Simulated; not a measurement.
Level of theory: DFT PBE, scalar-relativistic, plane waves, PAW. All cells share a 420 eV cutoff and Γ-centred k meshes spaced at most about 0.3 Å⁻¹ (about 0.25 or finer for metals, 2π included). No spin polarisation.

These are static total energies at zero pressure.

Task: Which of these relaxed structures of LiLaCdAs2 is the lowest in energy?
A. Space group I-4m2 (No. 119), tetragonal, a = 4.110 Å, c = 13.192 Å. Li has 4 As at 2.73 Å and 4 Cd at 2.91 Å; around La lie 8 As at 3.27 Å; Cd has 4 As at 2.73 Å and 4 Li at 2.91 Å; As is surrounded by 2 Li at 2.73 Å, 2 Cd at 2.73 Å, 1 As at 3.00 Å and 4 La at 3.27 Å.
B. Space group P3m1 (No. 156), trigonal, a = 4.431 Å, c = 7.148 Å. Li is surrounded by 4 As at 2.71–2.81 Å, 3 Cd at 3.12 Å and 3 La at 3.62 Å; around La lie 6 As at 3.05–3.11 Å, 3 Li at 3.62 Å and 3 Cd at 3.79 Å; around Cd lie 4 As at 2.69–2.76 Å, 3 Li at 3.12 Å and 3 La at 3.79 Å; As on its first site has 1 Cd at 2.69 Å, 3 Li at 2.71 Å and 3 La at 3.05 Å; 1 more site not described.
C. Space group P4/nmm (No. 129), tetragonal, a = 4.108 Å, c = 14.128 Å. Li has 4 As at 2.64 Å, 4 Li at 2.90 Å and 4 La at 3.44 Å; La is surrounded by 1 As at 2.86 Å, 4 As at 3.10 Å and 4 Li at 3.44 Å; Cd is surrounded by 5 As at 2.79–2.91 Å; As on its first site is surrounded by 5 Cd at 2.79–2.91 Å and 1 La at 2.86 Å; 1 more site not described.

Result: B. The next of these, A, lies 112 meV/atom higher. Counting As atoms around Cd, La and Li (those within 1.25 times the shortest such distance or 1.15 times the sum of covalent radii): B has Li 4, La 6, Cd 4; A has Li 4, La 8, Cd 4; C has Li 4, La 5, Cd 5. All come from invented guesses.

Cells relaxed within their symmetry can be saddle points. Some structure types and database cells were kept out of the candidates from the start, so a known form may be missing.
